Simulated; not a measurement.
**Two states of Yb2Co2Cu**

```
CELL_PARAMETERS angstrom
4.56705 2.66979 0.00000
4.56705 -2.66979 0.00000
1.77291 0.00000 -7.16938
ATOMIC_POSITIONS crystal
Co 0.28106 0.99858 0.99405
Co 0.00142 0.71894 0.50595
Co 0.71894 0.00142 0.00595
Co 0.99858 0.28106 0.49405
Yb 0.50019 0.20831 0.64571
Yb 0.79169 0.49981 0.85429
Yb 0.49981 0.79169 0.35429
Yb 0.20831 0.50019 0.14571
Cu 0.12520 0.87480 0.75000
Cu 0.87480 0.12520 0.25000
```

Method: PBE; PAW, plane waves to 420 eV, 4×4×3 Γ-centred mesh, cold occupations (width 0.0112 eV), atoms fixed.

State A: Co1 up, Co2 up, Co3 up, Co4 up (collinear spin). State B: Co1 up, Co2 down, Co3 up, Co4 down (collinear spin).

Which state is lower, and how do they differ?

State A is lower by 4.7 meV an atom at zero smearing. So small a gap isn't resolved on this mesh where a state is a metal.

```json
{"state": "A", "free energy (meV/atom)": "0.0", "largest moment in a small sphere (μB)": "0.99", "net moment (μB/cell)": "4.26", "gap on mesh (eV)": "metal", "pressure (GPa)": "1.8", "largest force (eV/Å)": "0.29"}
{"state": "B", "free energy (meV/atom)": "4.7", "largest moment in a small sphere (μB)": "0.98", "net moment (μB/cell)": "0.00", "gap on mesh (eV)": "metal", "pressure (GPa)": "1.9", "largest force (eV/Å)": "0.29"}
```

Origin: a known structure type with other elements, at an estimated volume, so it need not be a known compound. Caveats: the k mesh is coarse if the cell is a metal; f shells without a U or exact exchange are poorly placed.

Time and hardware: of two timed runs behind this (inputs of 10 atoms), the shorter took 2.8 min of wall time and the longer 5.2 min, on 2 threads (processor not recorded). The program was a development build.
